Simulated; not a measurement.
# Calculated core-level photoemission for K3LuSi2O7

Cell: a structure deposited in the COD whose atoms were relaxed with PBE, the cell held; a hole's nearest image is 5.7 Å away.

Space group P6_3/mmc (No. 194); a = 5.7116, c = 13.8883 Å, γ = 120.00°.

| site | Wyckoff | site symmetry | x | y | z |
| --- | --- | --- | --- | --- | --- |
| K1 | 2b | -6m2 | 0.0000 | 0.0000 | 0.2500 |
| K3 | 4f | 3m. | 0.3333 | 0.6667 | 0.0926 |
| Lu7 | 2a | -3m. | 0.0000 | 0.0000 | 0.0000 |
| Si9 | 4f | 3m. | 0.6667 | 0.3333 | 0.1313 |
| O13 | 12k | .m. | 0.3539 | 0.1769 | 0.0955 |
| O25 | 2d | -6m2 | 0.6667 | 0.3333 | 0.2500 |

One atom of each set is listed.

The numbers come from a DFT calculation (PBE, plane waves and PAW, scalar-relativistic, 420 eV cutoff, Γ-centred 4×4×2 k-points, fixed occupations).

Each value is a total-energy difference between the cell with one core hole and the ground state (ΔSCF), the electron removed. The valence electrons get no spin in the cell with the hole, so they can't polarise against the unpaired core electron; that puts absolute values high, by some tenths of an eV and in some cases by about 1 eV. These are bare differences without image correction or alignment, so only shifts between sites of one element carry meaning.

Ground-state potentials at the O nuclei, against atom 13:

| atom | first shell | ΔV (V) |
| --- | --- | --- |
| 25 | 2 Si at 1.65 Å, angle 180°; also 3 K at 3.30 Å | 0.99 |
| 13 | 1 Si at 1.63 Å, 1 Lu at 2.20 Å, angle 161°; also 4 K at 2.77–3.04 Å | 0.00 |

Problem. The potential gives the initial-state shift. What are the full O 1s shifts against atom 13, with the screening of the hole?

Solution. atom 25: 0.91 eV (final-state part -0.08 eV).

Shifts between sites are good to a few tenths of an eV; absolute PBE values can be off by an eV or more. Multiplets, satellites and widths aren't calculated.

The run behind this (26 atoms in its input) took 8.4 min of wall time on one thread of Arm Neoverse V1. Launch command: `dft run input.yaml --threads 1 --pin off --max-ram 3072MiB --backend cpu --events-out ev --progress --plain --runs-dir out`. The host was shared with other jobs. The program was a development build.
